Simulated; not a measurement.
A relaxed cell of Zr₃AlN₄ is given with its symmetry left out. The cell was found from a structure generator's guess, not taken from experiment.

Level of theory: DFT PBE, scalar-relativistic, plane waves, PAW. Cutoff 420 eV, Γ-centred mesh, Gaussian smearing, no spin polarisation.

```yaml
crystal:
  lattice:
    - [3.43707, 0.00000, 0.00000]
    - [0.00000, 3.43707, 0.00000]
    - [0.00000, 0.00000, 9.63348]
  atoms:
    - { symbol: Zr, position: [0.00000, 0.00000, 0.73945] }
    - { symbol: Zr, position: [0.50000, 0.50000, 0.00000] }
    - { symbol: Zr, position: [0.00000, 0.00000, 0.26055] }
    - { symbol: Al, position: [0.50000, 0.50000, 0.50000] }
    - { symbol: N, position: [0.50000, 0.00000, 0.86347] }
    - { symbol: N, position: [0.00000, 0.50000, 0.13653] }
    - { symbol: N, position: [0.50000, 0.00000, 0.39830] }
    - { symbol: N, position: [0.00000, 0.50000, 0.60170] }
```

The zero of energy is the elements' standard structures at the same level (N₂ as a molecule); no fitted shifts are applied.

Question: What space group does it have?

Answer: P-4m2 (No. 115), with Zr and Al ordered on zinc blende sites. Conventional cell: a = 3.437 Å, c = 9.633 Å. Zr on a site of symmetry 2mm has 4 N at 2.09–2.17 Å; Zr on a site of symmetry -4m2 is surrounded by 4 N at 2.16 Å; Al is surrounded by 4 N at 1.98 Å; around N on its first site lie 4 Zr at 2.09–2.16 Å; 1 more site not described.

Question: What is its formation energy per atom?

Answer: −1.23 eV/atom.

Question: Is it a metal?

Answer: Yes, bands cross the Fermi level on the 12×12×4 mesh.

The last run used a 12×12×4 mesh (in the run's order of axes) for its 8-atom cell and Gaussian smearing of 0.10 eV. A structure relaxed within its symmetry needn't be a true minimum. Another cell of Zr3AlN4 relaxed alike, in I4/mmm, lies 208 meV/atom lower, so this cell isn't the stable form at this level.

Wall times with 8 atoms in the input, where recorded: PBE single point (2 runs), 7.5 to 38 s each; PBE cell relaxation (3 runs), 58 s to 3 min each. They ran on one thread of Arm Neoverse V1. Launch command: `dft run input.yaml --threads 1 --pin off --max-ram 2560MiB --backend cpu --events-out ev --progress --plain --runs-dir out`. The times give a sense of scale, and aren't a controlled comparison. The hosts were shared, so the times are rough. The program was a development build.
